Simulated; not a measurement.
LaS in the CsCl-type structure

Level of theory: DFT, PBE, scalar-relativistic, no spin polarisation; plane waves to 420 eV with PAW datasets, Γ-centred 10×10×10 mesh, 0.05 eV Gaussian smearing. The datasets are the program's generated set soft_2.

```cif
data_structure
_symmetry_space_group_name_H-M 'P 1'
_symmetry_Int_Tables_number 1
_cell_length_a 3.5779
_cell_length_b 3.5779
_cell_length_c 3.5779
_cell_angle_alpha 90.000
_cell_angle_beta 90.000
_cell_angle_gamma 90.000
_cell_volume 45.80
loop_
_atom_site_label
_atom_site_type_symbol
_atom_site_fract_x
_atom_site_fract_y
_atom_site_fract_z
_atom_site_occupancy
La1 La 0.00000 0.00000 0.00000 1
S1 S 0.50000 0.50000 0.50000 1
```

This is a trial structure; measured cells of the compound in the Crystallography Open Database are in space group Fm-3m (rock salt).

The geometry was relaxed with PBE and stays fixed; the gap of the first row includes a band path, the others are on their meshes. A negative pressure means that the level wants a smaller cell.

| level | k-mesh | gap (eV) | P (GPa) | f electrons (Löwdin) | rough cost (core-min) |
| --- | --- | --- | --- | --- | --- |
| PBE | 10×10×10 | metal | 0.0 | 0.23 | – |
| PBEsol | 10×10×10 | metal | -3.9 | 0.23 | 0.05 |
| LDA | 10×10×10 | metal | -5.8 | 0.24 | 0.04 |
| r²SCAN | 10×10×10, 500 eV | metal | 0.3 | 0.21 | 0.14 |

(1) Give the gap and the pressure for PBE with spin–orbit coupling (10×10×10).

Answer:

(1) Gap zero (metallic), pressure 0.0 GPa; cost of the order of 19 core-seconds.

**Reading the ladder.**

To first order a pressure P at this geometry moves the equilibrium volume by ΔV/V ≈ P/B0, with B0 = 77 GPa from PBE's equation of state: r²SCAN 0.28/77.2 = +0.4 %, about 23.0 Å³/atom; PBEsol −3.88/77.2 = −5.0 %, about 21.7 Å³/atom; LDA −5.75/77.2 = −7.4 %, about 21.2 Å³/atom (from 22.90). These are estimates, not relaxations, and those over 6 % overshoot where the cell shrinks, since it stiffens.

The pressures rise from LDA over PBEsol to PBE. The gradient terms favour an uneven density and so weaken the binding; PBEsol's are smaller than PBE's, and LDA has none.

The cell is a metal with an odd number of electrons, and spin polarisation wasn't tried.

Pressures are a third of the stress tensor's trace; costs are rough, on shared cores (Arm Neoverse V1).
